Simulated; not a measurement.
## Relaxing Ta3P

These are results of DFT PBE, scalar-relativistic, plane waves, PAW, not measurements. Cutoff 420 eV, Γ-centred k mesh, Gaussian smearing, no spin polarisation in the final step.

Ta3P was placed on the TiAl3 (D0_22) structure type (I4/mmm, No. 139), with P in place of Ti, Ta in place of Al, at a guessed volume.

```xyz
4
Lattice="-1.9627 1.9627 4.3841 1.9627 -1.9627 4.3841 1.9627 1.9627 -4.3841" Properties=species:S:1:pos:R:3 pbc="T T T"
Ta    0.0000    0.0000    4.3841
Ta    1.9627    0.0000    2.1921
Ta    0.0000    1.9627    2.1921
P     0.0000    0.0000    0.0000
```

Cell and atoms relax at zero pressure; the relaxation can't lower the symmetry of the start.

Energies over the elements count from the elements' standard structures at the same level, with no empirical corrections.

Q: What does it relax into?

A: It keeps I4/mmm (No. 139). The result has the TiAl3 (D0_22) structure. Conventional cell: a = 3.874 Å, c = 8.900 Å. Ta on Wyckoff site b (1 atom of the primitive cell) has 4 P at 2.74 Å and 8 Ta at 2.95 Å; around Ta on Wyckoff site d (2 atoms of the primitive cell) lie 4 Ta at 2.74 Å, 4 P at 2.95 Å and 4 Ta at 2.95 Å; around P lie 4 Ta at 2.74 Å and 8 Ta at 2.95 Å.

```cif
data_structure
_symmetry_space_group_name_H-M 'I4/mmm'
_symmetry_Int_Tables_number 139
_cell_length_a 3.8742
_cell_length_b 3.8742
_cell_length_c 8.9002
_cell_angle_alpha 90.000
_cell_angle_beta 90.000
_cell_angle_gamma 90.000
_cell_volume 133.59
loop_
_atom_site_label
_atom_site_type_symbol
_atom_site_symmetry_multiplicity
_atom_site_Wyckoff_symbol
_atom_site_fract_x
_atom_site_fract_y
_atom_site_fract_z
_atom_site_occupancy
Ta1 Ta 2 b 0.50000 0.50000 0.00000 1
Ta2 Ta 4 d 0.50000 0.00000 0.25000 1
P1 P 2 a 0.00000 0.00000 0.00000 1
```

Q: What are its volume, energy, density and gap?

A: The volume per atom is 16.70 Å³. The density is 14.27 g/cm³, the energy over the elements is -0.05 eV/atom and the gap on the 16×16×16 mesh is 0 eV (a metal).

The final run used a 16×16×16 mesh on its 4-atom cell and 0.10 eV smearing. For metals, differences of a few meV/atom aren't resolved. Spin–orbit coupling is left out. A structure relaxed within its symmetry needn't be a true minimum.

Cost: 2 runs of about 2.3 core-minutes in all, on Arm Neoverse V2 (shared hosts).